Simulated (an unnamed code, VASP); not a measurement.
# GaP (GaP(110)): VASP beside the unnamed code

One calculation is typed for both programs; each brings its own data sets and cutoff. How far apart do they land? The structure shown is the end of the VASP relaxation below.

Program: the unnamed code. Level of theory: plane waves, with VASP 6.6.1 beside it; single point at PBE and band structure at PBE. Results are calculated unless marked as measured.

## Step 1: Set-up

The cell holds 18 atoms: 9 Ga and 9 P. Cell: a = 3.874 Å, b = 5.479 Å, c = 31.744 Å, α = 90.0°, β = 90.0°, γ = 90.0°. It derives from GaP. As first built, before any earlier steps moved the atoms (in the runner's words): 9 layers, strained by -1 % in the plane. Vacuum lies along c.

## Step 2: VASP: relaxation, PBE

This run makes the geometry at which the two programs are then compared.

Lines of VASP's logs that name or quote its potential files are left out.

Contents of INCAR:

```
SYSTEM = GaP
PREC = Normal
ENCUT = 320
EDIFF = 1E-05
NELM = 120
ISMEAR = 0
SIGMA = 0.03
LREAL = Auto
ALGO = Fast
GGA = PE
NBANDS = 54
LORBIT = 11
LWAVE = .FALSE.
LCHARG = .FALSE.
KPAR = 2
NCORE = 2
IBRION = 2
NSW = 60
ISIF = 2
EDIFFG = -0.03
POTIM = 0.4
MAXMIX = 40
IDIPOL = 3
LDIPOL = .TRUE.
DIPOL = 0.5 0.5 0.5
```

Contents of POSCAR:

```
GaP
1.0
    3.8739328474      0.0000000000      0.0000000000
    0.0000000000      5.4785683725      0.0000000000
    0.0000000000      0.0000000000     31.7439827532
Ga P
9 9
Direct
    0.0000000000      0.0000000000      0.2520162700
    0.5000000000      0.5000000000      0.3140122000
    0.0000000000      0.0000000000      0.3760081300
    0.5000000000      0.5000000000      0.4380040700
    0.0000000000      0.0000000000      0.5000000000
    0.5000000000      0.5000000000      0.5619959300
    0.0000000000      0.0000000000      0.6239918700
    0.5000000000      0.5000000000      0.6859878000
    0.0000000000      0.0000000000      0.7479837300
    0.0000000000      0.7500000000      0.3140122000
    0.5000000000      0.2500000000      0.2520162700
    0.0000000000      0.7500000000      0.4380040700
    0.5000000000      0.2500000000      0.3760081300
    0.0000000000      0.7500000000      0.5619959300
    0.5000000000      0.2500000000      0.5000000000
    0.0000000000      0.7500000000      0.6859878000
    0.5000000000      0.2500000000      0.6239918700
    0.5000000000      0.2500000000      0.7479837300
```

Contents of KPOINTS:

```
Automatic mesh
0
Gamma
6 5 1
0 0 0
```

The projector-augmented-wave data sets are Ga and P (PBE family, release 64).

Run with:

```sh
> mpirun -np 4 vasp_std
```

Numbers of over 12 decimals in the logs are rounded to 6 here.

Output:

```text
[banner, memory and clock lines left out]
running    4 mpi-ranks, on    1 nodes
 distrk:  each k-point on    2 cores,    2 groups
 distr:  one band on    2 cores,    1 groups

 POSCAR found type information on POSCAR GaP
 POSCAR found :  2 types and      18 ions
 LDA part: xc-table for (Slater+PW92), standard interpolation
 POSCAR, INCAR and KPOINTS ok, starting setup
 FFT: planning ... GRIDC
 FFT: planning ... GRID_SOFT
 FFT: planning ... GRID
 WAVECAR not read
 entering main loop
       N       E                     dE             d eps       ncg     rms          rms(c)
DAV:   1     0.290923448043E+03    0.29092E+03   -0.19114E+04  1304   0.696E+02
DAV:   2    -0.470020601737E+02   -0.33793E+03   -0.32481E+03  1706   0.156E+02
DAV:   3    -0.805442849814E+02   -0.33542E+02   -0.33070E+02  1562   0.502E+01
DAV:   4    -0.819091946772E+02   -0.13649E+01   -0.13595E+01  1792   0.115E+01
DAV:   5    -0.819554016494E+02   -0.46207E-01   -0.46179E-01  1752   0.203E+00    0.147E+01
RMM:   6    -0.789738467424E+02    0.29816E+01   -0.39956E+00  1296   0.441E+00    0.869E+00
RMM:   7    -0.786674077925E+02    0.30644E+00   -0.46369E+00  1296   0.470E+00    0.267E+00
RMM:   8    -0.785668941135E+02    0.10051E+00   -0.84877E-01  1297   0.243E+00    0.678E-01
RMM:   9    -0.785391773679E+02    0.27717E-01   -0.74270E-02  1330   0.854E-01    0.280E-01
RMM:  10    -0.785423017350E+02   -0.31244E-02   -0.26189E-02  1535   0.409E-01    0.229E-01
RMM:  11    -0.785417264246E+02    0.57531E-03   -0.47308E-03  1302   0.190E-01    0.773E-02
RMM:  12    -0.785423122132E+02   -0.58579E-03   -0.16791E-03  1370   0.115E-01    0.501E-02
RMM:  13    -0.785425821233E+02   -0.26991E-03   -0.43763E-04  1441   0.550E-02    0.297E-02
RMM:  14    -0.785428100878E+02   -0.22796E-03   -0.18998E-04  1248   0.325E-02    0.153E-02
RMM:  15    -0.785428995725E+02   -0.89485E-04   -0.58865E-05  1029   0.166E-02    0.962E-03
RMM:  16    -0.785430040263E+02   -0.10445E-03   -0.26129E-05   938   0.123E-02    0.136E-02
RMM:  17    -0.785430541197E+02   -0.50093E-04   -0.21267E-05   919   0.970E-03    0.502E-03
RMM:  18    -0.785430733866E+02   -0.19267E-04   -0.11497E-05   904   0.647E-03    0.422E-03
RMM:  19    -0.785430996864E+02   -0.26300E-04   -0.43250E-06   785   0.451E-03    0.506E-03
RMM:  20    -0.785431234283E+02   -0.23742E-04   -0.25031E-06   664   0.348E-03    0.226E-03
RMM:  21    -0.785431417575E+02   -0.18329E-04   -0.13594E-06   625   0.304E-03    0.219E-03
RMM:  22    -0.785431532729E+02   -0.11515E-04   -0.50271E-07   472   0.227E-03    0.760E-04
RMM:  23    -0.785431556919E+02   -0.24190E-05   -0.16213E-07   447   0.218E-03
   1 F= -.78543156E+02 E0= -.78543156E+02  d E =-.785432E+02
[... from here on, the cycles between the ionic steps are left out ...]
   2 F= -.78951285E+02 E0= -.78951285E+02  d E =-.408129E+00
  12 F= -.79906359E+02 E0= -.79906359E+02  d E =-.826443E-02
  13 F= -.79906774E+02 E0= -.79906774E+02  d E =-.867953E-02
  14 F= -.79912141E+02 E0= -.79912141E+02  d E =-.536635E-02
  15 F= -.79912316E+02 E0= -.79912316E+02  d E =-.554162E-02
  16 F= -.79914539E+02 E0= -.79914539E+02  d E =-.222272E-02
  17 F= -.79915361E+02 E0= -.79915361E+02  d E =-.304489E-02
  18 F= -.79916888E+02 E0= -.79916888E+02  d E =-.152736E-02
  19 F= -.79917933E+02 E0= -.79917933E+02  d E =-.257230E-02
  20 F= -.79918796E+02 E0= -.79918796E+02  d E =-.862263E-03
  21 F= -.79919053E+02 E0= -.79919053E+02  d E =-.111981E-02
  22 F= -.79919079E+02 E0= -.79919079E+02  d E =-.114594E-02
 curvature:  -2.61 expect dE=-0.104E-02 dE for cont linesearch -0.218E-06
 trial: gam= 0.40045 g(F)=  0.398E-03 g(S)=  0.000E+00 ort = 0.116E-04 (trialstep = 0.179E+01)
 search vector abs. value=  0.665E-03
 bond charge predicted
       N       E                     dE             d eps       ncg     rms          rms(c)
DAV:   1    -0.799195250871E+02   -0.44864E-03   -0.18261E-02  1320   0.400E-01    0.578E-02
RMM:   2    -0.799196049420E+02   -0.79855E-04   -0.12626E-03  1297   0.120E-01    0.614E-02
RMM:   3    -0.799195927300E+02    0.12212E-04   -0.19813E-04  1322   0.546E-02    0.372E-02
RMM:   4    -0.799196122285E+02   -0.19498E-04   -0.46358E-05  1176   0.258E-02    0.268E-02
RMM:   5    -0.799196173346E+02   -0.51061E-05   -0.12643E-05   877   0.120E-02
  23 F= -.79919617E+02 E0= -.79919617E+02  d E =-.538097E-03
 trial-energy change:   -0.000538  1 .order   -0.000544   -0.000721   -0.000366
 step:   3.6434(harm=  3.6434)  dis= 0.00589  next Energy=   -79.919812 (dE=-0.733E-03)
 reached required accuracy - stopping structural energy minimisation
```

From OUTCAR (step 2):

```text
ion  position               nearest neighbor table
   1  0.000  0.000  0.252-  11 2.37  11 2.37  10 2.40
   2  0.500  0.500  0.314-  10 2.37  10 2.37  13 2.40  11 2.40
   3  0.000  0.000  0.376-  13 2.37  13 2.37  10 2.40  12 2.40
   4  0.500  0.500  0.438-  12 2.37  12 2.37  15 2.40  13 2.40
   5  0.000  0.000  0.500-  15 2.37  15 2.37  12 2.40  14 2.40
   6  0.500  0.500  0.562-  14 2.37  14 2.37  15 2.40  17 2.40
   7  0.000  0.000  0.624-  17 2.37  17 2.37  16 2.40  14 2.40
   8  0.500  0.500  0.686-  16 2.37  16 2.37  18 2.40  17 2.40
   9  0.000  0.000  0.748-  18 2.37  18 2.37  16 2.40
  10  0.000  0.750  0.314-   2 2.37   2 2.37   3 2.40   1 2.40
  11  0.500  0.250  0.252-   1 2.37   1 2.37   2 2.40
  12  0.000  0.750  0.438-   4 2.37   4 2.37   5 2.40   3 2.40
  13  0.500  0.250  0.376-   3 2.37   3 2.37   2 2.40   4 2.40
  14  0.000  0.750  0.562-   6 2.37   6 2.37   5 2.40   7 2.40
  15  0.500  0.250  0.500-   5 2.37   5 2.37   6 2.40   4 2.40
  16  0.000  0.750  0.686-   8 2.37   8 2.37   9 2.40   7 2.40
  17  0.500  0.250  0.624-   7 2.37   7 2.37   8 2.40   6 2.40
  18  0.500  0.250  0.748-   9 2.37   9 2.37   8 2.40

  LATTYP: Found a simple orthorhombic cell.
 ALAT       =     3.8739328474
 B/A-ratio  =     1.4142135624
 C/A-ratio  =     8.1942521989

 Subroutine GETGRP returns: Found  4 space group operations
 (whereof  4 operations were pure point group operations)

The static configuration has the point symmetry C_2v.

 Found     12 irreducible k-points:

   k-points           NKPTS =     12   k-points in BZ     NKDIM =     12   number of bands    NBANDS=     54

   dimension x,y,z NGX =    18 NGY =   24 NGZ =  140
   dimension x,y,z NGXF=    36 NGYF=   48 NGZF=  280

   ENCUT  =  320.0 eV  23.52 Ry    4.85 a.u.   5.65  7.99 46.30*2*pi/ulx,y,z

   NELECT =      72.0000    total number of electrons

 k-points in reciprocal lattice and weights: Automatic mesh
   0.00000000  0.00000000  0.00000000       0.033
   0.16666667  0.00000000  0.00000000       0.067
   0.33333333  0.00000000  0.00000000       0.067
   0.50000000  0.00000000  0.00000000       0.033
   0.00000000  0.20000000  0.00000000       0.067
   0.16666667  0.20000000  0.00000000       0.133
   0.33333333  0.20000000  0.00000000       0.133
   0.50000000  0.20000000  0.00000000       0.067
   0.00000000  0.40000000  0.00000000       0.067
   0.16666667  0.40000000  0.00000000       0.133
   0.33333333  0.40000000  0.00000000       0.133
   0.50000000  0.40000000  0.00000000       0.067

 dipolmoment           0.000000      0.000000      0.000000 electrons x Angstroem

 average (electrostatic) potential at core
       1 -17.8971       2 -17.6449       3 -17.6623       4 -17.6559       5 -17.6522
       6 -17.6559       7 -17.6623       8 -17.6449       9 -17.8971      10 -88.6557
      11 -88.2377      12 -88.6139      13 -88.5849      14 -88.6139      15 -88.6066
      16 -88.6557      17 -88.5849      18 -88.2377

 E-fermi :  -0.4528

 k-point     1 :       0.0000    0.0000    0.0000
  band No.  band energies     occupation
    ...
     32      -0.9316      2.00000
     33      -0.9116      2.00000
     34      -0.8012      2.00000
     35      -0.6918      2.00000
     36      -0.5956      2.00000
     37       1.0247      0.00000
     38       1.2126      0.00000
     39       1.3499      0.00000
     40       1.4090      0.00000
     41       1.5502      0.00000
    ...

 k-point     2 :       0.1667    0.0000    0.0000
  band No.  band energies     occupation
    ...
     32      -1.7949      2.00000
     33      -1.5365      2.00000
     34      -1.4561      2.00000
     35      -1.1823      2.00000
     36      -1.0155      2.00000
     37       1.3426      0.00000
     38       1.6983      0.00000
     39       1.8326      0.00000
     40       2.2114      0.00000
     41       2.3473      0.00000
    ...

 k-point     3 :       0.3333    0.0000    0.0000
  band No.  band energies     occupation
    ...
     32      -2.3571      2.00000
     33      -2.1848      2.00000
     34      -1.8850      2.00000
     35      -1.5673      2.00000
     36      -1.3022      2.00000
     37       0.9066      0.00000
     38       1.0543      0.00000
     39       1.4538      0.00000
     40       1.7065      0.00000
     41       1.9269      0.00000
    ...

  Total        2.1174865      1.8112347     -0.4643770      0.0000000      0.0000000      0.0000000
  in kB        5.0355932      4.3072960     -1.1043346      0.0000000      0.0000000      0.0000000
  external PRESSURE =       2.7461849 kB  Pullay stress =       0.0000000 kB

  energy-cutoff  :      320.00
  volume of cell :      673.72
      direct lattice vectors                 reciprocal lattice vectors
     3.873932847  0.000000000  0.000000000     0.258135605  0.000000000  0.000000000
     0.000000000  5.478568372  0.000000000     0.000000000  0.182529437  0.000000000
     0.000000000  0.000000000 31.743982753     0.000000000  0.000000000  0.031502033

 POSITION                                       TOTAL-FORCE (eV/Angst)
 -----------------------------------------------------------------------------------
      0.00000      0.31678      8.41255        -0.000000      0.007125      0.003326
      1.93697      2.64694      9.87077        -0.000000      0.017052      0.007450
      0.00000      5.41918     11.95506         0.000000     -0.004384      0.001898
      1.93697      2.67606     13.89160        -0.000000     -0.011503     -0.016401
      0.00000      5.42593     15.87199        -0.000000     -0.003853      0.000000
      1.93697      2.67606     17.85238        -0.000000     -0.011503      0.016401
      0.00000      5.41918     19.78892         0.000000     -0.004384     -0.001898
      1.93697      2.64694     21.87321        -0.000000      0.017052     -0.007450
      0.00000      0.31678     23.33144        -0.000000      0.007125     -0.003326
      0.00000      4.03835      9.98146        -0.000000      0.011363      0.000301
      1.93697      1.47398      7.76844         0.000000     -0.011284      0.022146
      3.87393      4.05768     13.91237        -0.000000      0.009396     -0.007536
      1.93697      1.33252     11.90653        -0.000000     -0.022487      0.000027
      0.00000      4.05768     17.83162        -0.000000      0.009396      0.007536
      1.93697      1.32790     15.87199        -0.000000      0.013300      0.000000
      0.00000      4.03835     21.76253         0.000000      0.011363     -0.000301
      1.93697      1.33252     19.83745        -0.000000     -0.022487     -0.000027
      1.93697      1.47398     23.97554         0.000000     -0.011284     -0.022146
 -----------------------------------------------------------------------------------
    total drift:                               -0.000000     -0.010715      0.000009

  FREE ENERGIE OF THE ION-ELECTRON SYSTEM (eV)
  ---------------------------------------------------
  free  energy   TOTEN  =       -79.9196173346 eV

  energy  without entropy=      -79.9196173346  energy(sigma->0) =      -79.91961733

 reached required accuracy - stopping structural energy minimisation

 vacuum level on the upper side and lower side of the slab         4.605         4.605

 total charge
# of ion       s       p       d       tot
------------------------------------------
    1        1.135   1.065   0.127   2.327
    2        1.064   1.204   0.157   2.425
    3        1.068   1.225   0.156   2.450
    4        1.068   1.228   0.158   2.454
    5        1.068   1.236   0.159   2.463
    6        1.068   1.228   0.158   2.454
    7        1.068   1.225   0.156   2.450
    8        1.064   1.204   0.157   2.425
    9        1.135   1.065   0.127   2.327
   10        1.029   1.506   0.000   2.534
   11        1.074   1.418   0.000   2.492
   12        1.025   1.512   0.000   2.537
   13        1.027   1.502   0.000   2.529
   14        1.025   1.512   0.000   2.537
   15        1.025   1.510   0.000   2.535
   16        1.029   1.506   0.000   2.534
   17        1.027   1.502   0.000   2.529
   18        1.074   1.418   0.000   2.492
--------------------------------------------------
tot         19.073  24.068   1.354  44.494

[... 3 further parts left out ...]
```

CONTCAR:

```
GaP
   1.00000000000000
     3.8739328473999999    0.0000000000000000    0.0000000000000000
     0.0000000000000000    5.4785683724999998    0.0000000000000000
     0.0000000000000000    0.0000000000000000   31.7439827532000010
  Ga              P
     9     9
Direct
     0.0000000000000000    0.0578214216684065    0.2650123308052780
     0.5000000000000000    0.4831435860925441    0.3109494348398546
     0.0000000000000000    0.9891603783983715    0.3766087049716312
     0.5000000000000000    0.4884590626161542    0.4376136398621482
     0.0000000000000000    0.9903910970939148    0.5000000000000000
     0.5000000000000000    0.4884590626161542    0.5623863601378517
     0.0000000000000000    0.9891603783983715    0.6233912950283688
     0.5000000000000000    0.4831435860925441    0.6890505651601455
     0.0000000000000000    0.0578214216684065    0.7349876691947218
     0.0000000000000000    0.7371168691903128    0.3144361504296172
     0.5000000000000000    0.2690444722135080    0.2447217998089670
     1.0000000000000000    0.7406454044522492    0.4382678650005970
     0.5000000000000000    0.2432232401796662    0.3750800348757846
     0.0000000000000000    0.7406454044522492    0.5617321349994031
     0.5000000000000000    0.2423800332836608    0.5000000000000000
     0.0000000000000000    0.7371168691903128    0.6855638495703826
     0.5000000000000000    0.2432232401796662    0.6249199651242155
     0.5000000000000000    0.2690444722135080    0.7552782001910328
```

The data set Ga keeps the semicore shell frozen, which is cheaper and a little less accurate. The run keeps the 4 symmetry operations of its start, so it cannot find a distortion of lower symmetry.

(Part 1 of 3 ends here.)

[Lines on the potential files, build, host, timing and source positions are cut from VASP's logs without a mark.]

[Logs are printed without paths, hosts, clocks, repeated set-up lines and the standing remarks that a program may print on its own settings, such as how far it seeks lower states.]

[Hosts, paths, dates, database ids (printed as entryN), source tags and the programs' standing remarks are cut or masked in the printed files.]
